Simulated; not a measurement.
**VCu3Se4: settings compared**

The input file (plane waves):

```yaml
crystal:
  lattice:
    - [5.659178, 0.0, 0.0]
    - [0.0, 5.659178, 0.0]
    - [0.0, 0.0, 5.659178]
  atoms:
    - { symbol: Cu, position: [0.5, 0.0, 0.0] }
    - { symbol: Cu, position: [0.0, 0.5, 0.0] }
    - { symbol: Cu, position: [0.0, 0.0, 0.5] }
    - { symbol: V, position: [0.0, 0.0, 0.0] }
    - { symbol: Se, position: [0.2372, 0.2372, 0.2372] }
    - { symbol: Se, position: [0.2372, 0.7628, 0.7628] }
    - { symbol: Se, position: [0.7628, 0.7628, 0.2372] }
    - { symbol: Se, position: [0.7628, 0.2372, 0.7628] }
  symmetry: { tolerance: 0.0003 }
kpoints:
  mp_grid: { grid: [3, 3, 3], shift: [0, 0, 0] }
magnetization:
  spin_polarized: false
scf:
  occupations: { method: gaussian, width: 0.0271 }
hamiltonian:
  pseudopotentials: { kind: paw }
  xc: pbe
basis:
  ecutwfc: 420
output:
  forces: true
  stress: true
  eigenvalues: true
  write_density: true
  write_potential: true
  elf: true
  volumetric_format: npy
relax:
  max_steps: 40
  cell: {}
```

Launch command:

```bash
dft run input.yaml --threads 1 --pin off --max-ram 2560MiB --backend cpu --events-out ev --progress --plain --runs-dir out
```

Origin of the cell: a known structure type with other elements, at an estimated volume, so it need not be a known compound.

Output of this run (shortened):

```
SCF iter   1: F=—  HF=-44668.140166 eV  Δρ=1.74e-3  dr2=9.23e-3
SCF iter   2: F=—  HF=-44668.142500 eV  Δρ=3.86e-3  dr2=3.49e-2  defer=32
SCF iter   3: F=—  HF=-44668.140365 eV  Δρ=7.02e-4  dr2=1.05e-3  defer=32
SCF iter   4: F=—  HF=-44668.140679 eV  Δρ=6.67e-4  dr2=4.28e-4  defer=32
SCF iter   5: F=—  HF=-44668.140670 eV  Δρ=8.80e-5  dr2=1.37e-5  defer=32
SCF iter   6: F=—  HF=-44668.140790 eV  Δρ=4.37e-5  dr2=4.55e-6  defer=32
SCF iter   7: F=—  HF=-44668.140792 eV  Δρ=2.26e-5  dr2=1.53e-6  defer=32
SCF iter   8: F=—  HF=-44668.140793 eV  Δρ=1.32e-5  dr2=4.05e-7  defer=32
SCF iter   9: F=—  HF=-44668.140793 eV  Δρ=7.14e-6  dr2=1.01e-7  defer=32
SCF iter  10: F=-44668.140793 eV  HF=-44668.140793 eV  Δρ=1.94e-6  dr2=6.22e-9
relax step   1: F+E_penalty+E_count = -44668.140793 eV  Δ(F+E_penalty+E_count) = +0.000e0 eV  max|allowed force component| = 3.456e-1 eV/Å  Δτ_max = 0.0000 Å  P = +1.418 GPa  Ω = 181.243 Å³ […]
relax step   2: F+E_penalty+E_count = -44668.188592 eV  Δ(F+E_penalty+E_count) = -4.780e-2 eV  max|allowed force component| = 1.792e-2 eV/Å  Δτ_max = 0.0462 Å  P = +0.144 GPa  Ω = 179.260 Å³ […]
relax step   3: F+E_penalty+E_count = -44668.188720 eV  Δ(F+E_penalty+E_count) = -1.282e-4 eV  max|allowed force component| = 1.979e-3 eV/Å  Δτ_max = 0.0011 Å  P = +0.027 GPa  Ω = 179.431 Å³ […]
relax step   4: F+E_penalty+E_count = -44668.188264 eV  Δ(F+E_penalty+E_count) = +4.565e-4 eV  max|allowed force component| = 1.997e-3 eV/Å  Δτ_max = 0.0000 Å  P = +0.028 GPa  Ω = 179.431 Å³  stress off target by 2.83e-2 GPa […]
SCF 4 converged in 9 iterations: F = -44668.188264 eV  dr2 = 6.66e-12
basis re-selected at this cell: Δ(F+E_penalty+E_count) = +4.565e-4 eV, ΔP = +0.001 GPa vs the last step (what re-selecting the basis moved, of the pressure what is left beyond the Pulay corre […]
SCF converged after 9 iterations
Free energy (F): -44668.188264 eV
Harris-Foulkes:  -44668.188264 eV  (|F-HF|=2.91e-11)
Internal energy: -44668.188264 eV  (E = F + TS)
E sigma→0 (E₀):  -44668.188264 eV
Fermi energy:    8.302971 eV
--- Per-component energies (eV) ---
  E_band       = -3358.391074
  E_kinetic    = 1707.338365
  E_local      = -30283.799627  (includes V_loc(G=0)·N_el)
  E_nonlocal   = -1245.233237
  E_hartree    = 14030.639153
  E_xc         = -813.002486
  E_vxc        = -900.779944  (∫ρ·V_xc dr)
  E_paw        = -13757.516653  (= ΣΔE_a)
  E_vpaw       = -697.193733  (= ΣTr[D̂ρ^β])
  E_aug_tail   = -0.001249  (compensation charges beyond the density's cutoff)
  E_ewald      = -14306.612530
  E_smearing   = -0.000000  (= −TS)
  Σ components = -44668.188264   (vs F -44668.188264, Δ=0.00e0)
--- Forces (eV/Å), atoms counted from 1 ---
  atom   1  Cu     0.000000    -0.000000     0.000000
  atom   2  Cu     0.000000     0.000000     0.000000
  atom   3  Cu     0.000000    -0.000000     0.000000
  atom   4  V     -0.000000     0.000000    -0.000000
  atom   5  Se     0.001997     0.001997     0.001997
  atom   6  Se     0.001997    -0.001997    -0.001997
  atom   7  Se    -0.001997    -0.001997     0.001997
  atom   8  Se    -0.001997     0.001997    -0.001997
  max |Σ_I F_I| component: 4.51e-17 eV/Å
--- Stress (GPa, compression-positive) ---
        0.028290      -0.000000       0.000000
        0.000000       0.028290       0.000000
        0.000000      -0.000000       0.028290
  P = ⅓ Tr σ = 0.0283 GPa (0.283 kbar)
--- Relaxed structure (3 steps of the walk, 3 accepted, 1 SCFs on fresh bases) ---
  F+E_penalty+E_count = -44668.188264 eV   max|allowed force component| = 1.997e-3 eV/Å   (the final SCF, on the basis selected at the relaxed cell)
  cell:  # Å, volume = 179.4314 Å³
    - [5.640264, 0.0, 0.0]
    - [0.0, 5.640264, 0.0]
    - [0.0, 0.0, 5.640264]
  atoms:
    - { symbol: Cu, position: [0.5, 1.484e-19, 0.0] }
    - { symbol: Cu, position: [3.807e-19, 0.5, 0.0] }
    - { symbol: Cu, position: [3.807e-19, 1.484e-19, 0.5] }
    - { symbol: V, position: [3.807e-19, 1.484e-19, 0.0] }
    - { symbol: Se, position: [0.242025, 0.242025, 0.242025] }
    - { symbol: Se, position: [0.242025, 0.757975, 0.757975] }
    - { symbol: Se, position: [0.757975, 0.757975, 0.242025] }
    - { symbol: Se, position: [0.757975, 0.242025, 0.757975] }
```

The same input was run again with these changes:

1. `hamiltonian.dispersion` default → d3bjatm; `crystal.symmetry` { tolerance: 0.0003 } → { detect: false }
2. `scf.lower_state_search` default → standard; `kpoints.mp_grid.shift` [0, 0, 0] → [0.5, 0.5, 0.5]; `hamiltonian.dispersion` default → d4
3. `basis.ecutrho_ratio` default → 12; `kpoints.mp_grid.grid` [3, 3, 3] → [4, 4, 4]
4. `basis.ecutwfc` 420 → "200 eV"; `hamiltonian.hubbard` default → { sites: [{ species: Cu, l: d, u_eff: 3.0 }], double_counting: amf }; `scf.initial_density.chi_scale` default → 0.3

```csv
run,end,SCF iterations,volume (Å³/atom),max force component (eV/Å),moment (μB),ΔE(σ→0) (meV/atom)
base,converged,35,22.43,0.002,–,0
1,converged,51,20.95,0.008,–,–
2,converged,55,20.88,0.001,–,–
3,converged,35,22.43,0.002,–,0.43
4,relaxation steps ran out,328,–,–,–,–
```

Energies are compared only where functional, datasets, charge and starting cell are the same.

Caveats of the base run: the relaxation held the start's symmetry, so the end may be a saddle point.

Run 1: the displaced walk ended near the symmetry of the start; the program displaced the start to leave a saddle point.
Run 2: the end state was compared with a single point and may differ.

The base run took 35 s on 1 thread of Arm Neoverse V1, on a shared host, peak memory 0.45 GiB, from the program's own first density.
